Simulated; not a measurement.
All numbers below come from an electronic-structure code, DFT PBE, scalar-relativistic, plane waves, PAW. All cells share a 420 eV cutoff and Γ-centred k meshes spaced at most about 0.3 Å⁻¹ (about 0.25 or finer for metals, 2π included). No spin polarisation in the final relaxations.

Temperature and zero-point effects are left out.

Compare these two cells of SnS3, each relaxed at this level.

A.

```cif
data_structure
_symmetry_space_group_name_H-M 'P4/mmm'
_symmetry_Int_Tables_number 123
_cell_length_a 4.7207
_cell_length_b 4.7207
_cell_length_c 3.4243
_cell_angle_alpha 90.000
_cell_angle_beta 90.000
_cell_angle_gamma 90.000
_cell_volume 76.31
loop_
_atom_site_label
_atom_site_type_symbol
_atom_site_symmetry_multiplicity
_atom_site_Wyckoff_symbol
_atom_site_fract_x
_atom_site_fract_y
_atom_site_fract_z
_atom_site_occupancy
Sn1 Sn 1 a 0.00000 0.00000 0.00000 1
S1 S 2 e 0.00000 0.50000 0.50000 1
S2 S 1 c 0.50000 0.50000 0.00000 1
```

B.

```cif
data_structure
_symmetry_space_group_name_H-M 'Pm-3m'
_symmetry_Int_Tables_number 221
_cell_length_a 4.2809
_cell_length_b 4.2809
_cell_length_c 4.2809
_cell_angle_alpha 90.000
_cell_angle_beta 90.000
_cell_angle_gamma 90.000
_cell_volume 78.45
loop_
_atom_site_label
_atom_site_type_symbol
_atom_site_symmetry_multiplicity
_atom_site_Wyckoff_symbol
_atom_site_fract_x
_atom_site_fract_y
_atom_site_fract_z
_atom_site_occupancy
Sn1 Sn 1 a 0.00000 0.00000 0.00000 1
S1 S 3 c 0.50000 0.50000 0.00000 1
```

**Question.** Which would you expect to be lower, and how large is the difference?

**Answer.** A is lower, by 143 meV/atom. A has Sn and S ordered on bcc sites, space group P4/mmm (No. 123), 19.1 Å³/atom and no gap on its mesh; B has Sn and S ordered on fcc sites, space group Pm-3m (No. 221), 19.6 Å³/atom and no gap. Counting S atoms around Sn (those within 1.25 times the shortest such distance or 1.15 times the sum of covalent radii, 1.27 where that leaves under three; a plus sign parts nearer from farther groups; the shortest distance is added where it exceeds 1.18 times the sum of covalent radii), A has Sn 8+4 from 2.9 Å and B has Sn 12 from 3.0 Å. Even the lower one lies +0.50 eV/atom against the reference forms of the elements (uncorrected), so neither is stable at this level. In A, around Sn lie 8 S at 2.92 Å, 4 S at 3.34 Å and 2 Sn at 3.42 Å; S on a site of symmetry mmm is surrounded by 4 S at 2.92 Å, 4 Sn at 2.92 Å and 6 S at 3.34–3.42 Å; S on a site of symmetry 4/mmm has 8 S at 2.92 Å, 4 Sn at 3.34 Å and 2 S at 3.42 Å. In B, Sn has 12 S at 3.03 Å; S is surrounded by 4 Sn at 3.03 Å and 8 S at 3.03 Å. Both come from invented guesses. A third cell relaxed alike, in I4/mmm, lies 240 meV/atom below the lower of the two.

Cells relaxed within their symmetry can be saddle points.

Run times: 3 of the runs behind this (PBE cell relaxation; inputs of 4 atoms) took 34 s to 6.3 min of wall time each, on one thread of Intel Xeon at 2.5 GHz (Skylake/Cascade Lake). Launch command: `dft run input.yaml --threads 1 --pin off --max-ram 2560MiB --backend cpu --events-out ev --progress --plain --runs-dir out`. The hosts were shared, and the program was a development build.
